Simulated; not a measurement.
Method: DFT PBE, scalar-relativistic, plane waves, PAW. Settings: cutoff 420 eV, Γ-centred meshes spaced at most about 0.3 Å⁻¹, and about 0.25 Å⁻¹ or finer for metals (2π included), Gaussian smearing. Collinear spin in cells that started with moments and kept them past the coarse steps, no spin elsewhere.

Temperature and zero-point effects are left out. All come from trial cells, and lower structures may exist.

Task: These unrelaxed guesses for CoGeMo are each relaxed within their symmetry. Order them by the energy at which they end, lowest first.
A.

```cif
data_structure
_symmetry_space_group_name_H-M 'Pmmm'
_symmetry_Int_Tables_number 47
_cell_length_a 2.2917
_cell_length_b 3.9793
_cell_length_c 5.6044
_cell_angle_alpha 90.000
_cell_angle_beta 90.000
_cell_angle_gamma 90.000
_cell_volume 51.11
loop_
_atom_site_label
_atom_site_type_symbol
_atom_site_symmetry_multiplicity
_atom_site_Wyckoff_symbol
_atom_site_fract_x
_atom_site_fract_y
_atom_site_fract_z
_atom_site_occupancy
Co1 Co 1 f 0.50000 0.50000 0.00000 1
Ge1 Ge 1 d 0.50000 0.00000 0.50000 1
Mo1 Mo 1 g 0.00000 0.50000 0.50000 1
```

B.

```cif
data_structure
_symmetry_space_group_name_H-M 'P6/mmm'
_symmetry_Int_Tables_number 191
_cell_length_a 3.8033
_cell_length_b 3.8033
_cell_length_c 7.9292
_cell_angle_alpha 90.000
_cell_angle_beta 90.000
_cell_angle_gamma 120.000
_cell_volume 99.33
loop_
_atom_site_label
_atom_site_type_symbol
_atom_site_symmetry_multiplicity
_atom_site_Wyckoff_symbol
_atom_site_fract_x
_atom_site_fract_y
_atom_site_fract_z
_atom_site_occupancy
Co1 Co 2 e 0.00000 0.00000 0.62504 1
Ge1 Ge 2 e 0.00000 0.00000 0.87457 1
Mo1 Mo 2 c 0.33333 0.66667 0.00000 1
```

C.

```cif
data_structure
_symmetry_space_group_name_H-M 'P4/mmm'
_symmetry_Int_Tables_number 123
_cell_length_a 3.4989
_cell_length_b 3.4989
_cell_length_c 4.0997
_cell_angle_alpha 90.000
_cell_angle_beta 90.000
_cell_angle_gamma 90.000
_cell_volume 50.19
loop_
_atom_site_label
_atom_site_type_symbol
_atom_site_symmetry_multiplicity
_atom_site_Wyckoff_symbol
_atom_site_fract_x
_atom_site_fract_y
_atom_site_fract_z
_atom_site_occupancy
Co1 Co 1 a 0.00000 0.00000 0.00000 1
Ge1 Ge 1 c 0.50000 0.50000 0.00000 1
Mo1 Mo 1 b 0.00000 0.00000 0.50000 1
```

Result: A (ends in Pmmm, 0 meV/atom), C (ends in P4/mmm, 0.49 eV/atom), B (ends in P6/mmm, 0.86 eV/atom). Even the lowest end lies +0.48 eV/atom against the elements.

The magnetic state reached may not be the lowest. Trial moments died out on the coarse mesh in P4/mmm; another magnetic start might hold. Cells relaxed within their symmetry can be saddle points. Some structure types and database cells were kept out of the candidates from the start, so a known form may be missing.

Wall time of the runs, where recorded: PBE single point (3 atoms), 14 s; PBE cell relaxation (3 runs, 3 to 6 atoms), 1.7 to 15 min each. They ran on one thread of Arm Neoverse V1. Launch command: `dft run input.yaml --threads 1 --pin off --max-ram 2560MiB --backend cpu --events-out ev --progress --plain --runs-dir out`. The times give a sense of scale, and aren't a controlled comparison. The hosts were shared, so the times are rough. The program was a development build.
